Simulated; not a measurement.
# In2Hg and Lu2Hg: one element swapped

```yaml
crystal:
  lattice:
    - [0.00000, 0.00000, 5.91303]
    - [3.67791, -3.67791, 2.95652]
    - [3.67791, 3.67791, -2.95652]
  atoms:
    - { symbol: Hg, position: [0.25000, 0.00000, 0.00000] }
    - { symbol: Hg, position: [0.75000, 0.00000, 0.00000] }
    - { symbol: In, position: [0.65810, 0.50000, 0.81620] }
    - { symbol: In, position: [0.15810, 0.18380, 0.50000] }
    - { symbol: In, position: [0.34190, 0.50000, 0.18380] }
    - { symbol: In, position: [0.84190, 0.81620, 0.50000] }
```

Method: PBE, PAW datasets, plane waves to 420 eV, 7×7×7 Γ-centred mesh, gaussian occupations of width 0.189 eV. Spin: none. Single points at fixed atoms.

Now every In is replaced by Lu on the same fractional sites, and the cell goes from 26.66 to 25.51 Å³ an atom (a = 5.647 Å, b = 5.923 Å, c = 5.923 Å, α = 103.13°, β = 118.47°, γ = 61.53°; 8×8×8 Γ-centred mesh, fermi-dirac occupations of width 0.100 eV).

What changes?

The runs give:

```tsv
quantity	In2Hg	Lu2Hg
pressure (GPa)	1.5	4.2
formation energy (eV/atom)	0.047	-0.136
```

Mean Bader charges in e: In +0.22 becomes Lu +0.79; Hg -0.45 → -1.59. Lu is less electronegative than In (Pauling 1.27 against 1.78); its site ends 0.57 e more positive, though valence and size count here beside electronegativity; the Hg atoms balance it. Neither shows a clear gap on its mesh. At these unrelaxed cells the formation energy of Lu2Hg is the lower, by 0.18 eV an atom.

Origins: In2Hg, a known structure type with other elements put in, at an estimated volume; Lu2Hg, a known structure type with other elements put in, at an estimated volume. An invented cell need not be a known compound.

Caveats: atoms and cells are not relaxed; wide smearing; pressure is positive in compression; a dash marks a value that doesn't apply or isn't given.

Timing: of two timed runs behind this (inputs of 6 atoms), the shorter took 73 s of wall time and the longer 85 s, on one thread (processor not recorded). The program was a development build.
